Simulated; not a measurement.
ReSe2:

```
Re Se
1.0
     3.72076    0.00000    0.00000
    -1.86038    3.22227    0.00000
     0.00000    0.00000    6.00236
Re Se
1 2
Direct
  0.00000 0.00000 0.00000
  0.33333 0.66667 0.25200
  0.66667 0.33333 0.74800
```

The cell comes from a database or a generator and needn't be the stable form of this composition.

Base run:

| Item | Value |
| --- | --- |
| Program | unnamed code |
| Functional | PBEsol |
| Potentials or basis | built-in PAW |
| Cutoff | 420 eV (not typed: the program's choice for these potentials) |
| k mesh | 6 × 6 × 3 |
| Occupations | gaussian, width 0.05 eV |
| Spin | collinear spin, ferromagnetic start |
| Starting moments | [1.0, 0.0, 0.0] μB |
| Hubbard terms | Re d U = 2 eV |

Its results: band gap on the k mesh none (metal or under the smearing width); pressure -6.9 GPa; net moment 2.75 μB per cell; site moments Re +2.10; Se +0.01 μB; largest force 0.954 eV/Å.

The run is repeated on the same cell with these changes: hubbard terms from Re d U = 2 eV to none; hubbard projectors from ortho-atomic (the default) to none. What comes out?

Band gap on the k mesh none (metal or under the smearing width); pressure -13.7 GPa; net moment 0.93 μB per cell; site moments Re +0.77; Se -0.02 μB; largest force 1.337 eV/Å.

Caveats: this functional lacks dispersion, which binds the layers, so the pressure and a relaxed spacing across them are unreliable; the PAW data sets come from PBE, with cores solved anew for the run's functional, which leaves a small shift of forces and pressure; the magnetic or orbital state may not be the lowest (some runs); forces of over 1 eV/Å show positions far from the minimum, so gaps and moduli don't describe the material at rest (some runs).

Wall-clock times with 3 atoms in the input: PBEsol single point, 3.4 s; PBEsol+U single point, 5.5 s. They ran on 2 threads of Intel Xeon at 2.7 GHz. Launch command: `dft run input.yaml --threads 2 --pin off --max-ram 5632MiB --backend cpu --events-out ev --progress --plain --runs-dir out`. Each time covers all that its run computed. The hosts were shared, so the times are rough. The program was a development build.
